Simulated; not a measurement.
The calculation used DFT PBE, scalar-relativistic, plane waves, PAW. All cells share a 420 eV cutoff and Γ-centred k meshes spaced at most about 0.3 Å⁻¹ (about 0.25 or finer for metals, 2π included). No spin polarisation.

These are static total energies at zero pressure.

Two relaxed structures of PtWS₃:

A.

```
CELL_PARAMETERS angstrom
3.90679 0.00000 0.00000
0.00000 3.90679 0.00000
0.00000 0.00000 6.38383
ATOMIC_POSITIONS crystal
Pt 0.50000 0.50000 0.66101
W 0.00000 0.00000 0.22207
S 0.00000 0.50000 0.43421
S 0.50000 0.00000 0.43421
S 0.50000 0.50000 0.02110
```

B.

```
CELL_PARAMETERS angstrom
2.34265 -4.15110 0.00000
2.34265 4.15110 0.00000
0.00000 0.00000 4.85541
ATOMIC_POSITIONS crystal
Pt 0.50000 0.50000 0.50000
W 0.00000 0.00000 0.00000
S 0.00000 0.00000 0.50000
S 0.00000 0.50000 0.00000
S 0.50000 0.00000 0.00000
```

Problem. Which form is favoured at zero pressure, and by what margin per atom?

Solution. A is lower, by 69 meV/atom. A has space group P4mm (No. 99), 19.5 Å³/atom and no gap on its mesh; B has space group Cmmm (No. 65), 18.9 Å³/atom and no gap. Counting S atoms around Pt and W (those within 1.25 times the shortest such distance or 1.15 times the sum of covalent radii, 1.27 where that leaves under three; a plus sign parts nearer from farther groups), A has Pt 5, W 4+4 and B has Pt 2, W 6. B holds S–S chains (shortest 2.34 Å); in A the shortest S–S distance is 2.76 Å. The lower one is the more open, so pressure narrows the difference. Even the lower one lies +0.36 eV/atom against the reference forms of the elements (uncorrected), so neither is stable at this level. Both come from invented guesses.

Spin–orbit coupling, which can matter for Pt and W, is left out. Cells relaxed within their symmetry can be saddle points.
